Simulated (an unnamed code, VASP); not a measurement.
# Si: VASP beside the unnamed code

```
Si
1.0
     0.00000    2.73478    2.73478
     2.73478    0.00000    2.73478
     2.73478    2.73478    0.00000
Si
2
Direct
  0.00000 0.00000 0.00000
  0.25000 0.25000 0.25000
```

Alike in both runs: functional PBE; k mesh 8 × 8 × 8; occupations gaussian, width 0.02 eV; no spin polarisation.

The unnamed code relaxed the structure, and its values are those at the end. VASP's run is a single point on that final structure, the one shown.

```csv
,VASP,unnamed code
version,VASP 6.6.1,unnamed code
potentials or method,"VASP PAW PBE potentials, release 64 (Si)","scalar-relativistic, plane waves, PAW"
plane-wave cutoff (eV),520,420
valence electrons in the cell,8,8
```

The unnamed code gave:

- gap on the k mesh at the Fermi level (eV): 0.65
- least direct gap on the mesh (eV): 2.55
- pressure (GPa): 0.0

**Question.** Estimate VASP's values.

**Answer.** gap on the k mesh at the Fermi level (eV): 0.65; least direct gap on the mesh (eV): 2.56; pressure (GPa): 0.0.

A k mesh can miss the band edges. PBE gaps usually lie below the measured ones, often by a third to a half.

Time and hardware:

|  | VASP | unnamed code |
| --- | --- | --- |
| wall time | not given | 2.5 s |
| run on | 1 core | 1 thread |
| processor | Intel Xeon 6975P-C (Granite Rapids) | Arm Neoverse V2 |
| launch command | `mpirun -np 1 vasp_std > vasp.out` | `dft run input.yaml --threads 1 --pin off --max-ram 2560MiB --backend cpu --events-out ev --progress --plain --runs-dir out` |

Each run was timed once on a shared host, so it is rough. The unnamed code's time covers its whole relaxation, of 3 steps. The unnamed code was a development build. These times show the scale of the cost.
